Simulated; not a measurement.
# Two states of FeRhS₂

```xyz
8
Lattice="-0.0263 5.0306 0.0354 5.5828 -2.5441 -0.0247 -2.9460 -0.0253 -5.7834" Properties=species:S:1:pos:R:3 pbc="T T T"
Rh   -0.0067    2.3606   -3.6741
Rh    2.5985   -0.0509   -2.1209
Fe    2.6172   -1.3528   -5.6892
Fe    2.5345    1.2326   -5.7454
S     3.1886    2.3895   -4.2525
S    -0.4203    0.0347   -1.7211
S     0.9769   -0.0649   -5.2455
S     1.8032    2.5231   -0.5647
```

Single point with PBE. Cutoff 420 eV, PAW datasets, 4×4×3 (shifted by 0, 0, 0.5 steps) k mesh, fermi-dirac filling (width 0.1 eV).

State A: Rh1 up, Rh2 down, Fe3 down, Fe4 up (collinear spin). State B: Rh1 up, Rh2 down, Fe3 up, Fe4 down (collinear spin).

Problem. Which state is lower, and how do they differ?

Solution. State B is lower by 1.1 meV an atom at zero smearing. So small a gap isn't resolved on this mesh where a state is a metal.

```csv
state,free energy (meV/atom),largest moment in a small sphere (μB),net moment (μB/cell),gap on mesh (eV),pressure (GPa),largest force (eV/Å)
A,1.0,1.48,0.06,metal,-7.0,3.18
B,0.0,1.51,0.10,metal,-6.9,3.19
```

Origin: a cell with some sites substituted, so it need not be a known compound. Caveats: semilocal functionals often miss the gap of such magnets; the k mesh is coarse if the cell is a metal; atoms or cell far from equilibrium.

Cost: of two timed runs behind this (inputs of 8 atoms), the shorter needed 1.7 min of wall time and the longer 1.8 min, on one thread of Intel Xeon 6975P-C (Granite Rapids). Launch command: `dft run input.yaml --threads 1 --pin off --max-ram 2560MiB --backend cpu --events-out ev --progress --plain --runs-dir out`. The hosts were shared, so the times are rough. The program was a development build.
